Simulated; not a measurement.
BP as a honeycomb monolayer, relaxed with r2SCAN: 4 runs, each a construction of maximally localised Wannier functions. In-plane lattice: a = 3.204 Å, b = 3.204 Å, γ = 120.0°; thickness between the outer nuclei 0.00 Å. Around B lie 3 P at 1.85 Å; around P lie 3 B at 1.85 Å. No magnetic order and no zero-point or thermal motion; the cell was built from a prototype and may be hypothetical.

```xyz
2
Lattice="3.2038 0.0000 0.0000 -1.6019 2.7745 0.0000 0.0000 0.0000 24.6000" Properties=species:S:1:pos:R:3 pbc="T T F"
B     0.0000    1.8497    8.2000
P     1.6019    0.9248    8.2000
```
The sheet repeats along a and b alone.

Windows count from the top of the filled bands; a dash means that no such window was set (without an outer window there is no disentanglement).

```tsv
functional	SCF mesh	trial orbitals	functions	mesh	window (eV)	frozen (eV)	Ω total (Å²)	Ω invariant (Å²)	largest spread (Å²)	least projectability	interpolation miss of the model's filled bands (eV, to the nearest computed level)
PBE	9×9×1	P s, P p	4	6×6×1	–	–	6.24	5.07	3.11	0.62	0.093
PBE	9×9×1	P s, P p	4	12×12×1	–	–	6.97	5.72	3.66	0.62	0.020
r2SCAN	9×9×1	P s, P p	4	6×6×1	–	–	6.15	5.01	3.03	0.62	0.090
PBE+SOC	9×9×1	P s, P p	8	6×6×1	–	–	12.49	10.13	3.11	0.62	–
```

For P s, P p with PBE the spread goes 6.24 Å² (6×6×1), 6.97 Å² (12×12×1): finite differences on a coarse mesh understate it.

Only the levels marked +SOC include spin-orbit coupling.

Cost: 4 timed runs behind this (inputs of 2 atoms) needed 3.5 to 5.3 s of wall time each, on one NVIDIA H100 GPU, with 2 threads of AMD EPYC 7R13 (Zen 3). The hosts were shared, and the program was a development build.
